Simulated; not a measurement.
# LuPt3 (AuCu3 type): zero-pressure volume and bulk modulus with RPBE

The task here is to estimate one member of a computed series from the others.

Program: an electronic-structure code. Level of theory: DFT RPBE, scalar-relativistic, plane waves, PAW. These are calculated values, not measurements.

### The system as given

The structure is cubic, space group Pm-3m (No. 221). Conventional cell: a = 4.027 Å, b = 4.027 Å, c = 4.027 Å, α = 90.00°, β = 90.00°, γ = 90.00°. Lu (site symmetry m-3m) is surrounded by 12 Pt at 2.85 Å. Pt (site symmetry 4/mmm) is surrounded by 4 Lu at 2.85 Å and 8 Pt at 2.85 Å.

Structure file:

```
CELL_PARAMETERS angstrom
4.02700 0.00000 0.00000
0.00000 4.02700 0.00000
0.00000 0.00000 4.02700
ATOMIC_POSITIONS crystal
Lu 0.00000 0.00000 0.00000
Pt 0.00000 0.50000 0.50000
Pt 0.50000 0.50000 0.00000
Pt 0.50000 0.00000 0.50000
```

An earlier run on this cell at PBE gave 8.78 GPa at 16.326 Å³/atom (8×8×8 mesh), metallic. The cell is compressed at this level.

The first run:

Input file input.yaml:

```yaml
crystal:
  lattice:
    - [4.0270006643, 0.0, 0.0]
    - [0.0, 4.0270006643, 0.0]
    - [0.0, 0.0, 4.0270006643]
  atoms:
    - { symbol: Lu, position: [0.0, 0.0, 0.0] }
    - { symbol: Pt, position: [0.0, 0.5, 0.5] }
    - { symbol: Pt, position: [0.5, 0.5, 0.0] }
    - { symbol: Pt, position: [0.5, 0.0, 0.5] }
basis:
  ecutwfc: 420
  ecutrho_ratio: 4
kpoints:
  mp_grid: { grid: [8, 8, 8] }
hamiltonian:
  xc: rpbe
scf:
  occupations: { method: gaussian, width: 0.05 }
output:
  forces: true
  stress: true
  eigenvalues: true
```

On the command line:

```sh
> dft run input.yaml --threads 4 --pin off --max-ram 6144MiB --backend cpu --events-out ev --progress --plain --runs-dir out
```

Steps of the session up to this table: At the given cell; Stepping to 17.737 Å³/atom; Stepping to 17.443 Å³/atom; Volume × 0.98 of the new zero; Volume × 1.02 of the new zero; Volume × 0.96 of the new zero; Volume × 1.04 of the new zero.

One of the session's tables, all rows but one given; the rest of the session is left out.

It belongs to the step «Energy and pressure against volume». 

| volume (Å³/atom) | energy (meV/atom) | pressure (GPa) |
| --- | --- | --- |
| 16.746 | 15.61 | 7.49 |
| 17.095 | ? | ? |
| 17.443 | 0.00 | -0.04 |
| 17.792 | 3.54 | -3.18 |
| 18.141 | 13.54 | -5.96 |

Q: Estimate the row for volume (Å³/atom) = 17.095 from the others.

Worked estimate for «energy (meV/atom)». A straight line through the neighbours (16.746, 15.61) and (17.443, 0.00) gives 15.61 + (0.00 − 15.61) × (17.095 − 16.746) / (17.443 − 16.746) = 7.79; a parabola fitted to 3 rows on both sides gives 4.02.

The run gave: energy (meV/atom): 3.69; pressure (GPa): 3.50. In «energy (meV/atom)» the line misses by +4.10 and the parabola by +0.33.

Wall time of the runs with 4 atoms in the input, where recorded: RPBE single point (7 runs), 1 to 1.1 s each; PBE single point, 2 s. They ran on 4 threads of Intel Xeon 6975P-C (Granite Rapids). Each time covers all that its run computed. The hosts were shared, so the times are rough. The program was a development build.
